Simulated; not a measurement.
The elements of this relaxed trial crystal are hidden behind letters.

```
lattice vectors (Å)
  -3.8308    3.8308    3.1467
   3.8308   -3.8308    3.1467
   3.8308    3.8308   -3.1467
fractional positions
X 0.0000 0.5000 0.5000
X 0.5000 0.0000 0.5000
Z 0.0000 0.0000 0.0000
Q 0.0765 0.9235 0.5000
Q 0.4235 0.5765 0.5000
Q 0.9235 0.4235 0.8471
Q 0.5765 0.0765 0.1529
```

Theory: DFT PBE, scalar-relativistic, plane waves, PAW. Cutoff 420 eV, Γ-centred 6×6×6 mesh (7-atom cell), Gaussian smearing of 0.02 eV, no spin polarisation.

| Item | Value |
| --- | --- |
| Space group | I422 (No. 97) |
| Conventional cell | a = 7.662 Å, c = 6.293 Å |
| Volume per atom | 26.39 Å³ |
| Density | 5.16 g/cm³ |
| Energy over the elements | −0.509 eV/atom |
| Gap on the 6×6×6 mesh of the 7-atom cell | 1.34 eV |

Energies are uncorrected and count from the elements' standard states at the same level.

Task: X is a p-block element of period 4, Z is a p-block element of period 5 and Q is a p-block element of period 4. Which elements are they?

Result: X = Ga, Z = Sn, Q = Se, so the formula is Ga2SnSe4. Density times volume gives a mean mass of 5.16 × 26.39/1.6605 = 82.0 u per atom, and this set has 82.0 u. Around Ga lie 4 Se at 2.45 Å, 2 Ga at 3.15 Å and 2 Sn at 3.83 Å; around Sn lie 8 Se at 3.24 Å and 4 Ga at 3.83 Å; Se has 2 Ga at 2.45 Å and 2 Sn at 3.24 Å. Other sets within the hints have nearly the same mass, so mass alone doesn't settle it; this one was computed.

Kohn–Sham gaps at this level usually fall short of measured ones. A later test with randomly moved atoms led to a structure 13 meV/atom lower, so this end is a saddle point or a shallow minimum. Another cell of the same search, in I4, lies 13 meV/atom lower, so this cell isn't the stable form at this level.

Timing: 3 of the runs behind this (PBE cell relaxation; inputs of 7 atoms) took 42 s to 2.6 min of wall time each, on one thread of Intel Xeon Platinum 8259CL (Skylake/Cascade Lake). Launch command: `dft run input.yaml --threads 1 --pin off --max-ram 2560MiB --backend cpu --events-out ev --progress --plain --runs-dir out`. The hosts were shared, so the times are rough. The program was a development build.
